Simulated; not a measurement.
The elements of this relaxed trial crystal are hidden behind letters.

```
lattice vectors (Å)
   4.3948    0.0000    0.0000
  -2.1974    3.8060    0.0000
   0.0000    0.0000   14.3464
fractional positions
X 0.6667 0.3333 0.7499
X 0.3333 0.6667 0.5008
X 0.3333 0.6667 0.9985
Z 0.6667 0.3333 0.2507
Q 0.6667 0.3333 0.4397
Q 0.6667 0.3333 0.9374
Q 0.3333 0.6667 0.1863
Q 0.3333 0.6667 0.6885
```

Method: DFT PBE, scalar-relativistic, plane waves, PAW. Plane waves to 420 eV, a 12×12×4 mesh through Γ for the 8-atom cell and 0.10 eV Gaussian smearing; no spin polarisation.

```
Space group                                : P3m1 (No. 156)
Conventional cell                          : a = 4.395 Å, c = 14.346 Å
Volume per atom                            : 30.00 Å³
Density                                    : 5.91 g/cm³
Energy over the elements                   : −0.53 eV/atom
Gap on the 12×12×4 mesh of the 8-atom cell : 0.04 eV by band count, less than the smearing, so the run treats it as a metal
```

Energies are uncorrected and count from the elements' standard states at the same level.

Problem. X is a d-block element of period 5, Z is a d-block element of period 6 and Q is a p-block element of period 4. Which elements are they?

Solution. X = Cd, Z = Hg, Q = Se, so the formula is Cd3HgSe4. Density times volume gives a mean mass of 5.91 × 30.00/1.6605 = 106.8 u per atom, and this set has 106.7 u. Cd on its first site has 4 Se at 2.69 Å; Hg has 4 Se at 2.70–2.71 Å; Se on its first site is surrounded by 3 Cd at 2.68 Å and 1 Hg at 2.71 Å; 5 more sites not described. Other sets within the hints have nearly the same mass, so mass alone doesn't settle it; this one was computed.

Spin–orbit coupling, which can matter for Hg, is left out. A structure relaxed within its symmetry needn't be a true minimum.

Wall time of the runs with 8 atoms in the input, where recorded: PBE single point, 15 s; PBE cell relaxation (2 runs), 92 s to 9.4 min each. They ran on one thread of Arm Neoverse V2. Launch command: `dft run input.yaml --threads 1 --pin off --max-ram 2560MiB --backend cpu --events-out ev --progress --plain --runs-dir out`. The times give a sense of scale, and aren't a controlled comparison. The hosts were shared with other jobs. The program was a development build.
